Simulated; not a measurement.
# WO₂ under strain: Quadrupolar parameters

The cell is a measured structure from the Crystallography Open Database (COD), relaxed with PBE at fixed cell and then changed (z compressed by 3 %, ions relaxed).

```xyz
12
Lattice="5.5769 0.0000 0.0000 0.0000 4.8986 0.0000 -2.8900 0.0000 4.7255" Properties=species:S:1:pos:R:3 pbc="T T T"
W     1.2395    4.8602    0.0760
W     2.8924    2.4109    2.2867
W     1.4474    0.0384    4.6495
W    -0.2055    2.4877    2.4388
O    -0.0483    1.0042    1.1911
O     4.1802    3.4535    1.1717
O     2.7352    3.8944    3.5344
O    -1.4934    1.4451    3.5538
O     1.3176    3.3453    1.3433
O     2.8142    0.8960    1.0194
O     1.3692    1.5533    3.3822
O    -0.1274    4.0026    3.7061
```

Sites (sets of like atoms) are named by element and the number of their first atom in this list.

The numbers come from a DFT calculation (PBE, plane waves and PAW, scalar-relativistic, collinear spin, 420 eV cutoff, Γ-centred 8×8×8 k-points, Fermi–Dirac smearing 0.05 eV). Start moments as typed (μB): 2 on each W, none on the rest.

Conventions: |V_zz| ≥ |V_yy| ≥ |V_xx|, η = (V_xx − V_yy)/V_zz, C_Q = eQV_zz/h. Directions are in the Cartesian axes of the cell vectors above, for the atom listed; none is given where the gradient is under 0.02 or η is above 0.95.

| site | first atom | first shell | V_zz (10²¹ V/m²) | η | direction of V_zz (x, y, z) |
| --- | --- | --- | --- | --- | --- |
| W | 1 | 6 O at 1.94–2.06 Å | 8.77 | 0.69 | -0.10 0.56 0.82 |
| O5 | 5 | 3 W at 1.94–2.00 Å; also 1 W at 3.18 Å | 2.94 | 0.66 | -0.04 0.71 0.71 |
| O9 | 9 | 3 W at 1.98–2.06 Å; also 1 W at 3.33 Å | -2.54 | 0.51 | 0.06 0.69 0.72 |

At O9 V_zz stands upright on the plane through its three neighbours (within 1°).

With no gap above 0.1 eV, as in a metal, the gradients converge slowly in k; expect changes of a tenth or more on a denser mesh. Without spin–orbit coupling the gradients at and beside W can be off by some per cent, at some sites by more. At this changed cell the PBE pressure is 14 GPa. The start moments die out, and the run ends without spin.

The relaxation (6 steps) took 4 min of wall time (15 min of CPU time) and 2.6 GiB at its peak, on 4 threads of Intel Xeon Platinum 8259CL CPU @ 2.50GHz (Skylake/Cascade Lake) (x86_64; 16 cores open to the job, memory cap 8.0 GiB, no GPU), a shared host with a load of 0.4 a core.
